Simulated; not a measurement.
Ionic part of the dielectric constant of SiO$_{2}$, mode by mode

Theory: DFT PBE+D3(BJ), scalar-relativistic, plane waves, PAW. Settings: 420 eV plane-wave cutoff, Γ-centred 8×8×6 mesh, fixed occupations. No spin polarisation. Phonons by linear response, acoustic sum rule imposed.

Space group Cmcm (No. 63), orthorhombic, a = 2.884 Å, b = 11.539 Å, c = 3.561 Å. Si has 5 O at 1.65–1.82 Å; O on its first site is surrounded by 3 Si at 1.74–1.82 Å; O on its second site is surrounded by 2 Si at 1.65 Å.

It was reached by relaxing an invented guess, and it needn't be the stable form of this composition.

The primitive cell has V = 59.25 Å³ and ε∞,yy = 2.804. Each polar mode adds Δε = (4.92064×10⁷/V)·S/ν² along y, with S its oscillator strength in e²/amu, ν in cm⁻¹ and V in Å³.

Question: From these modes, find each Δε and ε0,yy.
```
ν (cm⁻¹)  S_yy (e²/amu)
  584.96         0.1372
  819.32          0.856
```

Answer:
| ν (cm⁻¹) | Δε |
| --- | --- |
| 584.96 | 0.33 |
| 819.32 | 1.06 |

The sum is 1.39, so ε0,yy = 4.19; the run's tensor has 4.20.

Question: Where do the longitudinal modes lie for a wave vector along y?

Answer: At 603.68, 971.17 cm⁻¹. The Lyddane–Sachs–Teller product Π(ν_LO/ν_TO)² = 1.50 agrees with ε0/ε∞ = 1.50.

Run time: the PBE+D3(BJ) phonon run behind this needed 7.1 min on one thread of Intel Xeon Platinum 8259CL (Skylake/Cascade Lake), with a peak memory of 1.3 GiB. Command: `dft run input.yaml --threads 1 --pin off --max-ram 2560MiB --backend cpu --events-out ev --progress --plain --runs-dir out`. The host was shared, so the time is rough. The program was a development build.
